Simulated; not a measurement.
# CaO (rocksalt): a single-point run

The task is a single-point run on CaO (rocksalt). The structure is shown as the input types it.

Computed with an electronic-structure code (DFT r2SCAN, scalar-relativistic, plane waves, PAW, unless a step's input says otherwise).

1 further run of the same task is left out (set aside as unsound or not needed).

## 1. The system as given

The structure is cubic, space group Fm-3m (No. 225). The conventional cell has a = 4.795 Å, b = 4.795 Å, c = 4.795 Å, α = 90.00°, β = 90.00°, γ = 90.00°. Around Ca (site symmetry m-3m) lie 6 O at 2.40 Å. O (site symmetry m-3m) has 6 Ca at 2.40 Å as nearest neighbours.

As a file:

```
Ca O
1.0
     0.00000    2.39742    2.39742
     2.39742    0.00000    2.39742
     2.39742    2.39742    0.00000
Ca O
1 1
Direct
  0.50000 0.50000 0.50000
  0.00000 0.00000 0.00000
```

## 2. Input and run

Input file input.yaml:

```yaml
crystal:
  lattice:
    - [0.0, 2.3974236343, 2.3974236343]
    - [2.3974236343, 0.0, 2.3974236343]
    - [2.3974236343, 2.3974236343, 0.0]
  atoms:
    - { symbol: Ca, position: [0.5, 0.5, 0.5] }
    - { symbol: O, position: [0.0, 0.0, 0.0] }
basis:
  ecutwfc: 500
  ecutrho_ratio: 4
kpoints:
  mp_grid: { grid: [8, 8, 8] }
hamiltonian:
  xc: r2scan
scf:
  occupations: { method: gaussian, width: 0.05 }
  mixing: { algorithm: anderson, beta: 0.001, ndim: 1 }
  max_iter: 60
output:
  forces: true
  stress: true
```

Command:

```sh
> dft run input.yaml --threads 2 --pin off --max-ram 2662MiB --backend cpu --events-out ev --progress --plain --runs-dir out
```

**Question.** How will this run end, and is anything wrong with its input?

The run converged and reported no error. Convergence says nothing about whether the input makes sense.

In the input, scf.mixing.algorithm is anderson; scf.mixing.beta is 0.001; scf.mixing.ndim is 1. What could go wrong: mixing too weak. The residual crept for many cycles and then fell at once, which so weak a step can't do by itself: the program changed its mixing. Several mixing settings were changed at once, so this run can't tell how much each is to blame.

To check: delete scf.mixing.algorithm, scf.mixing.beta and scf.mixing.ndim (the default then holds).

Cost: of two timed runs behind this (inputs of 2 atoms), the shorter took 1.6 s of wall time and the longer 5.8 s, on 2 threads of Arm Neoverse V1. Of these: r2SCAN single point, 1.6 s. The hosts were shared, and the program was a development build.
